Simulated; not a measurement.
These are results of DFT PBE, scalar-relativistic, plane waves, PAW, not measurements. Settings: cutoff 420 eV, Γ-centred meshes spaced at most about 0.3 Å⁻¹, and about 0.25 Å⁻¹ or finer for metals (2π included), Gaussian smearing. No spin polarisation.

Each guess is relaxed in cell and atoms at zero pressure, on a coarse mesh first where it starts far from rest and then on a converged one. The steps can't lower the symmetry of the start, but it can rise. Energies are static (0 K, no zero-point motion).

Two unrelaxed guesses for Si₄B:

Guess 1.

```yaml
crystal:
  lattice:
    - [-2.59595, 2.59595, 2.59595]
    - [2.59595, -2.59595, 2.59595]
    - [2.59595, 2.59595, -2.59595]
  atoms:
    - { symbol: Si, position: [0.00000, 0.00000, 0.50000] }
    - { symbol: Si, position: [0.00000, 0.50000, 0.00000] }
    - { symbol: Si, position: [0.50000, 0.00000, 0.00000] }
    - { symbol: Si, position: [0.50000, 0.50000, 0.50000] }
    - { symbol: B, position: [0.00000, 0.00000, 0.00000] }
```

Guess 2.

```yaml
crystal:
  lattice:
    - [4.01984, 0.00000, 0.00000]
    - [-2.00992, 3.48128, 0.00000]
    - [0.00000, 0.00000, 5.94423]
  atoms:
    - { symbol: Si, position: [0.00000, 0.00000, 0.17869] }
    - { symbol: Si, position: [0.00000, 0.00000, 0.82131] }
    - { symbol: Si, position: [0.33333, 0.66667, 0.00000] }
    - { symbol: Si, position: [0.66667, 0.33333, 0.00000] }
    - { symbol: B, position: [0.00000, 0.00000, 0.50000] }
```

Task: Which guess leads to the lower structure, and by how much?

Result: Guess 1 ends lower, by 0.41 eV/atom. Guess 1: Im-3m at 14.0 Å³/atom → Im-3m at 13.8 Å³/atom; Guess 2: P6/mmm at 16.6 Å³/atom → P6/mmm at 18.9 Å³/atom. Counting Si atoms around B (those within 1.25 times the shortest such distance or 1.15 times the sum of covalent radii, 1.27 where that leaves under three), the end of guess 1 has B 8 and the end of guess 2 has B 2. The end of guess 2 holds Si–Si nets (shortest 2.35 Å); in the end of guess 1 the shortest Si–Si distance is 2.58 Å, near bonding range too. End of guess 1. Conventional cell: a = 5.167 Å. Si has 2 B at 2.24 Å and 6 Si at 2.58 Å; around B lie 8 Si at 2.24 Å. End of guess 2. Conventional cell: a = 4.077 Å, c = 6.575 Å. Si on a site of symmetry 6mm has 1 B at 1.90 Å and 7 Si at 2.73–2.78 Å; Si on a site of symmetry -6m2 has 3 Si at 2.35 Å and 6 Si at 2.73 Å; B has 2 Si at 1.90 Å.

Ends held by symmetry can be saddle points. Neither end is the lowest form computed: that has Si and B ordered on diamond sites, space group I4_1/a (No. 88) and lies 0.48 eV/atom below the better end. Even the lowest of the cells shown lies +0.61 eV/atom against the elements. Some structure types and database cells were kept out of the candidates from the start, so a known form may be missing.
